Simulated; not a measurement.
Structure optimisation: cobalt, fcc

Computed with DFT, r2SCAN, plane waves (500 eV) with PAW, scalar-relativistic. The PAW files were generated under PBE, with cores re-solved for the functional.

k-point mesh 15×15×15, Fermi-Dirac smearing 0.1 eV, no spin polarisation. Cell and atoms relax.

Starting structure:

```
Co
1.0
     0.00000    1.76910    1.76910
     1.76910    0.00000    1.76910
     1.76910    1.76910    0.00000
Co
1
Direct
  0.00000 0.00000 0.00000
```

What cell does the relaxation end in?

Fm-3m with a = 3.415 Å; 9.95 Å³ per atom against 11.07 at the start (-10.1 %).

How much energy does the relaxation gain?

90.7 meV per atom.

Spin polarisation is off here; a magnetic state may lie lower.

Cost: the r2SCAN relaxation behind this took 21 s of wall time on one thread of Intel Xeon Platinum 8259CL (Skylake/Cascade Lake). The host was shared with other jobs. The program was a development build.
